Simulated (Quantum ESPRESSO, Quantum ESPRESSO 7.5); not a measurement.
# stanene, 1 layer, stepped through the field along the normal

Wanted: a table for stanene, 1 layer against the field along the normal, and what can be fitted to it.

Calculated with Quantum ESPRESSO 7.5; plane-wave DFT, PBE, GBRV ultrasoft pseudopotentials (geometry by pw.x at PBE-D3(BJ), GBRV ultrasoft).

## (1) The structure

The cell holds 2 atoms: 2 Sn. Its edges and angles: a = 4.670 Å, b = 4.670 Å, c = 17.850 Å, α = 90.0°, β = 90.0°, γ = 120.0°. It derives from Sn. Vacuum lies along c.

Set-up: Cell and atoms are relaxed without a field with a D3(BJ) correction and then held. Sawtooth field with dipole correction, 17 Å of vacuum in the starting cell, Fermi-Dirac smearing of 0.002 Ry; bands along a path at each field.

Members -0.05, 0.1, -0.1, 0.2, -0.2, 0.3 and -0.3 took the same steps and show in the table alone.

## (2) Relaxing cell and ions of the reference

What the set-up leaves free in this member is relaxed.

The input, ref.relax.in:

```
&control
  prefix = 'ref.relax'
  outdir = './out'
  pseudo_dir = './pseudo'
  nstep = 80
  forc_conv_thr = 0.0004
  calculation = 'vc-relax'
  etot_conv_thr = 1e-06
/
&system
  ibrav = 0
  nat = 2
  ntyp = 1
  ecutwfc = 50
  ecutrho = 250
  vdw_corr = 'grimme-d3'
  dftd3_version = 4
  occupations = 'smearing'
  smearing = 'fd'
  degauss = 0.004
/
&electrons
  conv_thr = 1e-09
  mixing_beta = 0.4
  electron_maxstep = 120
  mixing_mode = 'plain'
/
&ions
/
&cell
  cell_dofree = '2Dxy'
  press_conv_thr = 0.3
/
ATOMIC_SPECIES
  Sn  118.7100  sn_pbe_v1.4.uspp.F.UPF
CELL_PARAMETERS angstrom
  4.67000000000000 0.00000000000000 0.00000000000000
  -2.33500000000000 4.04433863567333 0.00000000000000
  0.00000000000000 0.00000000000000 17.85000000000000
ATOMIC_POSITIONS crystal
  Sn  0.666666666700 0.333333333300 0.476190476190
  Sn  0.333333333300 0.666666666700 0.523809523810
K_POINTS automatic
  6 6 1 0 0 0
```

On the command line:

```
$ OMP_NUM_THREADS=1 mpirun -n 4 pw.x -nk 2 -in ref.relax.in > ref.relax.out
```

The program printed:

```text
Program PWSCF v.7.5 starts
[citation notice left out]

     Parallel version (MPI & OpenMP), running on       4 processor cores
     Number of MPI processes:                 4
     Threads/MPI process:                     1

     MPI processes distributed on     1 nodes
[...]
Current dimensions of program PWSCF are:
     Max number of different atomic species (ntypx) = 10
     Max number of k-points (npk) =  40000
     Max angular momentum in pseudopotentials (lmaxx) =  4
     Message from routine setup:
     using ibrav=0 with symmetry is DISCOURAGED, use correct ibrav instead

     K-points division:     npool     =       2
     R & G space division:  proc/nbgrp/npool/nimage =       2
     Subspace diagonalization in iterative solution of the eigenvalue problem:
     a serial algorithm will be used

     Parallelization info
     --------------------
     sticks:   dense  smooth     PW     G-vecs:    dense   smooth      PW
     Min         672     534    156                75942    54368    8308
     Max         673     535    157                75955    54383    8309
     Sum        1345    1069    313               151897   108751   16617

     Using Slab Decomposition

     bravais-lattice index     =            0
     lattice parameter (alat)  =       8.8250  a.u.
     unit-cell volume          =    2275.0933 (a.u.)^3
     number of atoms/cell      =            2
     number of atomic types    =            1
     number of electrons       =        28.00
     number of Kohn-Sham states=           18
     kinetic-energy cutoff     =      50.0000  Ry
     charge density cutoff     =     250.0000  Ry
     scf convergence threshold =      1.0E-09
     mixing beta               =       0.4000
     number of iterations used =            8  plain     mixing
     energy convergence thresh.=      1.0E-06
     force convergence thresh. =      4.0E-04
     press convergence thresh. =      3.0E-01
     Exchange-correlation=  SLA  PW   PBX  PBC
                           (   1   4   3   4   0   0   0)
     nstep                     =           80

     celldm(1)=   8.825021  celldm(2)=   0.000000  celldm(3)=   0.000000
     celldm(4)=   0.000000  celldm(5)=   0.000000  celldm(6)=   0.000000

     crystal axes: (cart. coord. in units of alat)
               a(1) = (   1.000000   0.000000   0.000000 )
               a(2) = (  -0.500000   0.866025   0.000000 )
               a(3) = (   0.000000   0.000000   3.822270 )

     reciprocal axes: (cart. coord. in units 2 pi/alat)
               b(1) = (  1.000000  0.577350 -0.000000 )
               b(2) = (  0.000000  1.154701  0.000000 )
               b(3) = (  0.000000 -0.000000  0.261625 )

     PseudoPot. # 1 for Sn read from file:
     ./pseudo/sn_pbe_v1.4.uspp.F.UPF
     Pseudo is Ultrasoft + core correction, Zval = 14.0
     Generated by new atomic code, or converted to UPF format
     Using radial grid of  891 points,  6 beta functions with:
                l(1) =   0
                l(2) =   0
                l(3) =   1
                l(4) =   1
                l(5) =   2
                l(6) =   2
     Q(r) pseudized with  8 coefficients,  rinner =    1.350   1.350   1.350
                                                       1.350   1.350

     atomic species   valence    mass     pseudopotential
     Sn               14.00   118.71000     Sn( 1.00)

     12 Sym. Ops., with inversion, found

   Cartesian axes

     site n.     atom                  positions (alat units)
         1        Sn     tau(   1) = (   0.5000000   0.2886751   1.8201285  )
         2        Sn     tau(   2) = (  -0.0000000   0.5773503   2.0021413  )

     --------------------------------------------
     DFT-D3 Dispersion Correction (3-body terms):
     --------------------------------------------
       Reference C6 values for interpolation:

         atom   Coordination number   C6
         Sn         0.000          1255.14
         Sn         0.951          1084.09
         Sn         1.950          1010.83
         Sn         2.926           818.29
         Sn         3.912           672.20

       Values used:

         atom   Coordination number  R0_AB[au]  C6      C8
         Sn         2.936            3.957    818.53 102734.96
         Sn         2.936            3.957    818.53 102734.96

         Molecular C6 ( Ry / a.u.^6 ) =      3274.13

     number of k points=     7  Fermi-Dirac smearing, width (Ry)=  0.0040
                       cart. coord. in units 2pi/alat
        k(    1) = (   0.0000000   0.0000000   0.0000000), wk =   0.0555556
        k(    2) = (   0.0000000   0.1924501   0.0000000), wk =   0.3333333
        k(    3) = (   0.0000000   0.3849002   0.0000000), wk =   0.3333333
        k(    4) = (   0.0000000  -0.5773503   0.0000000), wk =   0.1666667
        k(    5) = (   0.1666667   0.2886751   0.0000000), wk =   0.3333333
        k(    6) = (   0.1666667   0.4811252   0.0000000), wk =   0.6666667
        k(    7) = (   0.3333333   0.5773503   0.0000000), wk =   0.1111111

     Dense  grid:   151897 G-vectors     FFT dimensions: (  45,  45, 180)

     Smooth grid:   108751 G-vectors     FFT dimensions: (  40,  40, 160)

     Estimated max dynamical RAM per process >     176.27 MB

     Estimated total dynamical RAM >     668.00 MB

     Check: negative core charge=   -0.000002

     Initial potential from superposition of free atoms

     starting charge      25.9999, renormalised to      28.0000

     negative rho (up, down):  4.198E-04 0.000E+00
     Starting wfcs are   18 randomized atomic wfcs

     total cpu time spent up to now is        1.6 secs

     per-process dynamical memory:    61.1 Mb

     Self-consistent Calculation

     iteration #  1     ecut=    50.00 Ry     beta= 0.40
     Davidson diagonalization with overlap
     ethr =  1.00E-02,  avg # of iterations =  6.3

     negative rho (up, down):  3.484E-04 0.000E+00

     total cpu time spent up to now is        3.2 secs

     total energy              =    -318.24366060 Ry
     estimated scf accuracy    <       2.22786628 Ry

     iteration #  2     ecut=    50.00 Ry     beta= 0.40
[...]
negative rho (up, down):  3.567E-04 0.000E+00

[...]
total energy              =    -318.35156945 Ry
     estimated scf accuracy    <       0.18952215 Ry

     iteration #  3     ecut=    50.00 Ry     beta= 0.40
[...]
negative rho (up, down):  4.477E-04 0.000E+00

[...]
total energy              =    -318.43832163 Ry
     estimated scf accuracy    <       0.01685805 Ry

[...]
Threshold (ethr) on eigenvalues was too large:
     Diagonalizing with lowered threshold

     Davidson diagonalization with overlap
     ethr =  1.23E-09,  avg # of iterations =  7.0

     negative rho (up, down):  5.208E-04 0.000E+00

     total cpu time spent up to now is       32.6 secs

     total energy              =    -318.44679705 Ry
     estimated scf accuracy    <       0.00000029 Ry

[...]
iteration #  6     ecut=    50.00 Ry     beta= 0.40
[...]
negative rho (up, down):  5.217E-04 0.000E+00

[...]
End of self-consistent calculation

[...]
the Fermi energy is    -1.8463 ev

!    total energy              =    -318.44679707 Ry
     estimated scf accuracy    <          1.0E-11 Ry
     smearing contrib. (-TS)   =      -0.00065698 Ry
     internal energy E=F+TS    =    -318.44614008 Ry

     The total energy is F=E-TS. E is the sum of the following terms:
     one-electron contribution =    -765.42884195 Ry
     hartree contribution      =     390.40716710 Ry
     xc contribution           =     -85.86653595 Ry
     ewald contribution        =     142.46538204 Ry
     DFT-D3 Dispersion         =      -0.02331132 Ry

     convergence has been achieved in   6 iterations

     negative rho (up, down):  5.217E-04 0.000E+00

     Forces acting on atoms (cartesian axes, Ry/au):

     atom    1 type  1   force =     0.00000000    0.00000000   -0.00083962
     atom    2 type  1   force =     0.00000000    0.00000000    0.00083962

     Total force =     0.001187     Total SCF correction =     0.000024

     Computing stress (Cartesian axis) and pressure

     negative rho (up, down):  5.217E-04 0.000E+00
          total   stress  (Ry/bohr**3)                   (kbar)     P=       -4.32
  -0.00003176   0.00000000   0.00000000           -4.67        0.00        0.00
  -0.00000000  -0.00003176   0.00000000           -0.00       -4.67        0.00
  -0.00000000  -0.00000000  -0.00002468           -0.00       -0.00       -3.63

     Energy error            =      1.4E-04 Ry
     Gradient error          =      8.4E-04 Ry/Bohr
     Cell gradient error     =      4.7E+00 kbar

     number of scf cycles    =   3
     number of bfgs steps    =   2

     enthalpy           old  =    -318.4466526209 Ry
     enthalpy           new  =    -318.4467970664 Ry

     CASE: enthalpy          _new < enthalpy          _old

     new trust radius        =       0.0138452084 bohr
     new conv_thr            =            2.1E-11 Ry

     new unit-cell volume =   2260.10925 a.u.^3 (   334.91364 Ang^3 )
     density =      1.17715 g/cm^3

CELL_PARAMETERS (angstrom)
   4.654595979   0.000000000   0.000000000
  -2.327297990   4.030998362   0.000000000
   0.000000000   0.000000000  17.850000000

ATOMIC_POSITIONS (crystal)
Sn               0.6666666667        0.3333333333        0.4761138599
Sn               0.3333333333        0.6666666667        0.5238861401

[...]
NEW-OLD atomic charge density approx. for the potential
     New effective cutoffs (rho, wfc):  251.47   50.33

     Check: negative core charge=   -0.000002

     negative rho (up, down):  5.101E-04 0.000E+00

     total cpu time spent up to now is       41.4 secs

     per-process dynamical memory:    69.1 Mb

[...]
!    total energy              =    -318.44700100 Ry
[...]
Total force =     0.001486     Total SCF correction =     0.000032
[...]
number of bfgs steps    =   3
[...]
new trust radius        =       0.0207678126 bohr
[...]
!    total energy              =    -318.44727834 Ry
[...]
Total force =     0.001914     Total SCF correction =     0.000008
[...]
number of bfgs steps    =   4
[...]
new trust radius        =       0.0311517189 bohr
[...]
!    total energy              =    -318.44762903 Ry
[...]
Total force =     0.002484     Total SCF correction =     0.000018
[...]
number of bfgs steps    =   5
[...]
new trust radius        =       0.0467275784 bohr
[...]
!    total energy              =    -318.44800711 Ry
[...]
Total force =     0.003314     Total SCF correction =     0.000008
[...]
number of bfgs steps    =   6
[...]
new trust radius        =       0.0700913675 bohr
[...]
!    total energy              =    -318.44824194 Ry
[...]
Total force =     0.004883     Total SCF correction =     0.000004
[...]
number of bfgs steps    =   7
[...]
new trust radius        =       0.0070488311 bohr
[...]
!    total energy              =    -318.44826776 Ry
[...]
Total force =     0.004689     Total SCF correction =     0.000010
[...]
number of bfgs steps    =   8
[...]
WARNING: bfgs curvature condition failed, Theta= 0.915
     new trust radius        =       0.0077537142 bohr
[...]
!    total energy              =    -318.44830641 Ry
[...]
Total force =     0.004229     Total SCF correction =     0.000018
[...]
number of bfgs steps    =   9
[...]
new trust radius        =       0.0116305713 bohr
[...]
!    total energy              =    -318.44835857 Ry
[...]
Total force =     0.003467     Total SCF correction =     0.000045
[...]
number of bfgs steps    =  10
[...]
new trust radius        =       0.0174458569 bohr
[...]
!    total energy              =    -318.44841865 Ry
[...]
Total force =     0.002328     Total SCF correction =     0.000015
[...]
number of bfgs steps    =  11
[...]
new trust radius        =       0.0261687853 bohr
[...]
!    total energy              =    -318.44846853 Ry
[...]
Total force =     0.000752     Total SCF correction =     0.000002
[...]
number of bfgs steps    =  12
[...]
new trust radius        =       0.0153467018 bohr
[...]
!    total energy              =    -318.44847432 Ry
[...]
Total force =     0.000252     Total SCF correction =     0.000003
[...]
number of bfgs steps    =  13
[...]
new trust radius        =       0.0034618406 bohr
[...]
!    total energy              =    -318.44847474 Ry
[...]
Total force =     0.000014     Total SCF correction =     0.000003
[...]
Self-consistent Calculation

     iteration #  1     ecut=    50.00 Ry     beta= 0.40
     Davidson diagonalization with overlap
     c_bands:  4 eigenvalues not converged
     c_bands:  4 eigenvalues not converged
     c_bands:  3 eigenvalues not converged
     c_bands:  2 eigenvalues not converged
     ethr =  1.00E-06,  avg # of iterations = 20.0

     negative rho (up, down):  1.641E-05 0.000E+00

     total cpu time spent up to now is      208.8 secs

     total energy              =    -317.94580867 Ry
     estimated scf accuracy    <       2.77096647 Ry

[...]
iteration #  9     ecut=    50.00 Ry     beta= 0.40
[...]
negative rho (up, down):  5.239E-04 0.000E+00

[...]
total energy              =    -318.44552701 Ry
     estimated scf accuracy    <       0.00000044 Ry
[key lines of the parts left out:]
the Fermi energy is    -1.7265 ev
convergence has been achieved in   7 iterations
```

Elapsed: 3.8 min, on 4 MPI ranks of Intel Xeon Platinum 8259CL at 2.50GHz (Skylake/Cascade Lake), shared host; peak memory 0.86 GiB; 15 min of CPU time.

Step by step:

| step | energy less that of the first step (eV) | largest force (eV/Å) | volume (Å³) |
| --- | --- | --- | --- |
| 1 | 0.0000 | 0.0133 | 337.13 |
| 2 | -0.0019 | 0.0206 | 336.54 |
| 3 | -0.0038 | 0.0216 | 335.89 |
| 4 | -0.0066 | 0.0270 | 334.91 |
| 5 | -0.0104 | 0.0348 | 333.45 |
| 6 | -0.0151 | 0.0452 | 331.27 |
| 7 | -0.0203 | 0.0602 | 328.00 |
| 8 | -0.0235 | 0.0888 | 323.13 |
| 9 | -0.0238 | 0.0853 | 322.64 |
| 10 | -0.0244 | 0.0769 | 322.15 |
| 11 | -0.0251 | 0.0630 | 321.61 |
| 12 | -0.0259 | 0.0423 | 320.88 |
| 13 | -0.0266 | 0.0137 | 319.65 |
| 14 | -0.0266 | 0.0046 | 318.81 |
| 15 | -0.0267 | 0.0002 | 318.98 |
| 16 | 0.0134 | 0.0003 | 318.98 |

| cell as run | before | after | change |
| --- | --- | --- | --- |
| a (Å) | 4.670 | 4.543 | -2.7 % |
| b (Å) | 4.670 | 4.543 | -2.7 % |

The atoms that moved most (Å, along periodic axes as changes of fractional coordinates times the final cell, across vacuum about the mean position):

| atom | dx | dy | dz | length |
| --- | --- | --- | --- | --- |
| Sn1 | 0.000 | 0.000 | -0.059 | 0.059 |
| Sn2 | 0.000 | 0.000 | 0.059 | 0.059 |

Final coordinates:

```
Sn
1.0
     4.54254    0.00000    0.00000
    -2.27127    3.93395    0.00000
     0.00000    0.00000   17.85000
Sn
2
Direct
  0.66667 0.33333 0.47289
  0.33333 0.66667 0.52711
```

 The last row is no step: it is a fresh SCF in the final cell with a new plane-wave basis, +40 meV from the row before, a sign that the cell is biased by the basis (Pulay stress).

Read from the output:

| Property | Result |
| --- | --- |
| free energy | -4332.6721 eV |
| energy at zero smearing | -4332.6673 eV |
| Fermi energy | -1.726 eV |

(Part 1 of 4 ends here.)

[Logs are printed without paths, hosts, clocks, repeated set-up lines and the standing remarks that a program may print on its own settings, such as how far it seeks lower states.]

[Hosts, paths, dates, database ids (printed as entryN), source tags and the programs' standing remarks are cut or masked in the printed files.]

[Maps of the electrostatic potential energy from the unnamed code leave out the sawtooth potential of an applied field or a dipole correction, so their vacuum need not be flat; planar profiles and work functions include it.]
